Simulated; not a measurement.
An input:

```yaml
crystal:
  lattice:
    - [-1.4141234147, 1.4141234147, 1.4141234147]
    - [1.4141234147, -1.4141234147, 1.4141234147]
    - [1.4141234147, 1.4141234147, -1.4141234147]
  atoms:
    - { symbol: Ni, position: [0.0, 0.0, 0.0], spin: 0.602 }
hamiltonian:
  xc: rpbe
  pseudopotentials:
    kind: paw
    paw:
      Ni: "pseudopotentials/Ni.paw"
basis:
  ecutwfc: 420
  fft_grid_basis: typed
kpoints:
  mp_grid: { grid: [26, 26, 26], shift: [0, 0, 0] }
magnetization:
  spin_polarized: true
scf:
  occupations: { method: fermi_dirac, width: 0.05 }
```

Output

```
Engine: dft, aarch64-unknown-linux-gnu
Pseudopotentials: kind: paw
Pseudopotential: Ni, paw, valence charge 18, recommended cutoff 420 eV (normal) 
Functional definition: RPBE
  parameter kappa = 0.804
  parameter beta = 0.06672455060314922
  exchange = rpbe_x(kappa = kappa, mu = beta*pi^2/3)
  correlation = pbe_c(beta = beta)
Crystal: 1 atoms, lattice volume = 11.312 Å³
Basis set: ecut = 420 eV, 225 PW (Γ)
Bands: 14, of which v1, the nominal top of the filled ones, is band 9 counted from 1 (8 counted from 0)
Symmetry: 48 space group operations
Space group: Im-3m (ITA 229), of the structure as read, at distance tolerance 2.2e-5 Å
Magnetic group: BNS 229.140 (UNI 1642), of the structure as read, at distance tolerance 2.2e-5 Å
k-points: 511 of 17576
Non-local potential: Ni, projectors of the file, l = 0: 3, l = 1: 2, l = 2: 3, l = 3: 1
PAW form: soft (Blöchl's): semilocal exchange-correlation on the pseudo side does not see the compensation charge
PAW frozen core: Ni, regenerated for the run's functional, and the local potential with it (the file was generated under x = pbe(κ = 0.804, μ = 0.2195149727645171), c = pbe(β = 0.06672455060314922))
PAW one-centre angular grid: Ni, 590 points (default); XC on 64 Gauss nodes
Initial density: superposition of atomic densities (chi_scale 0.1, normalization cell)
Starting moments: Σ|m| = 0.602 μB on 1 of 1 site
Initial wavefunctions: pseudopotential atomic-orbital guess
Functional: x = rpbe, c = pbe(β = 0.06672455060314922)
iter 1 solved again at ethr=1.93e-3 eV; its pass at ethr=3.10e-3 eV (dr2=3.47e-1 eV) is discarded
SCF iter   1: F=—  HF=-5843.797546 eV  |F-HF|=—  |Δ(HF+E_count)|=         —  Δρ=7.42e-2 (↑1.33e-2 ↓7.42e-2)  dr2=3.51e-1  dr2_m=1.71e-1  M=0.757 μB ∫|m|=0.798 μB  β_m=0.30  ethr=1.93e-3  ⟨swp⟩=1.0  Hψ=96781  notcnv=0
Mixer restart at iter 1: flushing history
SCF iter   2: F=—  HF=-5843.820484 eV  |F-HF|=—  |Δ(HF+E_count)|=   2.29e-2  Δρ=5.07e-2 (↑5.07e-2 ↓1.49e-2)  dr2=2.03e-1  dr2_m=4.25e-2  M=0.688 μB ∫|m|=0.738 μB  β_m=0.27  ethr=1.93e-3  ⟨swp⟩=2.2  Hψ=23932  notcnv=0
SCF iter   3: F=—  HF=-5844.051349 eV  |F-HF|=—  |Δ(HF+E_count)|=   2.31e-1  Δρ=2.64e-2 (↑2.64e-2 ↓1.00e-2)  dr2=2.27e-2  dr2_m=2.68e-2  M=0.683 μB ∫|m|=0.736 μB  β_m=0.51  ethr=1.13e-3  ⟨swp⟩=2.0  Hψ=26560  notcnv=0  defer=428
SCF iter   4: F=—  HF=-5844.541228 eV  |F-HF|=—  |Δ(HF+E_count)|=   4.90e-1  Δρ=1.84e-2 (↑1.21e-2 ↓1.84e-2)  dr2=5.92e-2  dr2_m=2.03e-3  M=0.611 μB ∫|m|=0.682 μB  β_m=0.78  ethr=1.26e-4  ⟨swp⟩=2.7  Hψ=27501  notcnv=0  defer=464
SCF iter   5: F=—  HF=-5844.644631 eV  |F-HF|=—  |Δ(HF+E_count)|=   1.03e-1  Δρ=7.81e-3 (↑5.59e-3 ↓7.81e-3)  dr2=1.15e-2  dr2_m=2.23e-4  M=0.581 μB ∫|m|=0.658 μB  β_m=0.81  ethr=1.26e-4  ⟨swp⟩=2.2  Hψ=26120  notcnv=0  defer=467
SCF iter   6: F=—  HF=-5844.647241 eV  |F-HF|=—  |Δ(HF+E_count)|=   2.61e-3  Δρ=6.24e-4 (↑3.29e-4 ↓6.24e-4)  dr2=5.35e-5  dr2_m=4.81e-6  M=0.576 μB ∫|m|=0.655 μB  β_m=0.91  ethr=6.36e-5  ⟨swp⟩=2.3  Hψ=25455  notcnv=0  defer=484
SCF iter   7: F=—  HF=-5844.647258 eV  |F-HF|=—  |Δ(HF+E_count)|=   1.71e-5  Δρ=1.26e-4 (↑1.12e-4 ↓1.26e-4)  dr2=3.19e-6  dr2_m=8.36e-8  M=0.576 μB ∫|m|=0.655 μB  β_m=0.95  ethr=2.97e-7  ⟨swp⟩=2.4  Hψ=23387  notcnv=0  defer=484
SCF iter   8: F=—  HF=-5844.647258 eV  |F-HF|=—  |Δ(HF+E_count)|=   3.75e-7  Δρ=1.58e-5 (↑1.58e-5 ↓4.68e-6)  dr2=2.56e-8  dr2_m=3.82e-9  M=0.576 μB ∫|m|=0.655 μB  β_m=0.98  ethr=1.77e-8  ⟨swp⟩=2.3  Hψ=19218  notcnv=0  defer=484
SCF iter   9: F=-5844.647258 eV  HF=-5844.647258 eV  |F-HF|=8.84e-9  |Δ(HF+E_count)|=   3.19e-9  Δρ=9.09e-6 (↑3.98e-6 ↓9.09e-6)  dr2=1.16e-8  dr2_m=7.46e-10  M=0.576 μB ∫|m|=0.655 μB  ethr=1.42e-10  ⟨swp⟩=1.4  Hψ=41008  notcnv=0
SCF 1 converged in 9 iterations: F = -5844.647258 eV  dr2 = 1.16e-8
SCF converged after 9 iterations
Magnetization: 0.5761 μB (9.2881 up, 8.7119 down)
Absolute magnetization: 0.6556 μB (∫|ρ↑−ρ↓|, with the PAW one-centre terms)
Spin contamination: 0.0071 ħ² per cell (⟨S²⟩ above its minimum at these occupations)
Per-site moments (μB) at R_I (Å): [(0.6121960276833192, 1.0103501110036923)]
Free energy (F): -5844.647258 eV
Harris-Foulkes:  -5844.647258 eV  (|F-HF|=8.84e-9)
Internal energy: -5844.634248 eV  (E = F + TS)
E sigma→0 (E₀):  -5844.640753 eV
Entropy (-TS):   -0.013010 eV (-13.010 meV/atom)
Fermi energy:    17.333103 eV
--- Per-component energies (eV) ---
  E_band       = -295.391493
  E_kinetic    = 281.434209
  E_local      = -3503.478252  (includes V_loc(G=0)·N_el)
  E_nonlocal   = 636.866260
  E_hartree    = 1462.697148
  E_xc         = -84.339043
  E_vxc        = -108.590964  (∫ρ·V_xc dr)
  E_paw        = -1636.125194  (= ΣΔE_a)
  E_vpaw       = -527.009316  (= ΣTr[D̂ρ^β])
  E_aug_tail   = 0.000615  (compensation charges beyond the density's cutoff)
  E_ewald      = -3001.645646
  E_core_change = -0.044345  (= ΣΔE_core)
  E_smearing   = -0.013010  (= −TS)
  E_closure    = 0.000000  (closes the sum)
  Σ components = -5844.647258   (vs F -5844.647258, Δ=0.00e0)
```

Run time: the run behind this needed 6.7 s of wall time on 2 threads of Arm Neoverse V2. The host was shared with other jobs. The program was a development build.
